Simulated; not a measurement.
The guess for Be2Se3 was proposed by analogy with related compounds (R3m, No. 160). Its size is a guess.

```
Be Se
1.0
     1.82500    1.05366    8.40000
    -1.82500    1.05366    8.40000
     0.00000   -2.10733    8.40000
Be Se
2 3
Direct
  0.14300 0.14300 0.14300
  0.61500 0.61500 0.61500
  0.23000 0.23000 0.23000
  0.78200 0.78200 0.78200
  0.00000 0.00000 0.00000
```

Level of theory: DFT PBE, scalar-relativistic, plane waves, PAW. Cutoff 420 eV, Gaussian smearing, Γ-centred meshes. Cell and atoms relax first on a coarse mesh, the cell is then made exact in the group found at 0.06 to 0.08 Å, and last on a converged mesh; the steps can't lower the symmetry of their start. No spin polarisation.

A guess keeps its type if space group and coordination stay and the shape of the cell changes little (axis ratios within about 15 %, angles within 6°); the volume may change.

Problem. Does it keep its structure type, or change into something else?

Solution. It keeps its type. The symmetry stays R3m (No. 160). The volume per atom shrinks by 5.8 %, from 19.4 to 18.3 Å³. The shortest distance goes from 2.19 Å (Be–Se) to 2.17 Å (Be–Se). The ratio c/a of the conventional cell changes by a factor of 1.03. Counting neighbours within 15 % of an atom's shortest distance, the start has Be 4/6, Se 3/4 and the end Be 4/6, Se 3/4.

The last run used a 12×12×12 mesh for its 5-atom cell and Gaussian smearing of 0.10 eV. Weakly bound directions are ill-defined at this level, which has no dispersion term. Symmetry constrained the relaxation, so the result can be a saddle point. Another cell of the same search, in P1, lies 188 meV/atom lower, so this cell isn't the stable form at this level.

In counts of neighbours, a slash parts the counts of unlike sites.

Timing: 3 of the runs behind this (PBE cell relaxation; inputs of 5 to 10 atoms) needed 26 s to 13 min of wall time each, on one thread of Intel Xeon Platinum 8488C (Sapphire Rapids). Launch command: `dft run input.yaml --threads 1 --pin off --max-ram 2560MiB --backend cpu --events-out ev --progress --plain --runs-dir out`. The hosts were shared, so the times are rough. The program was a development build.
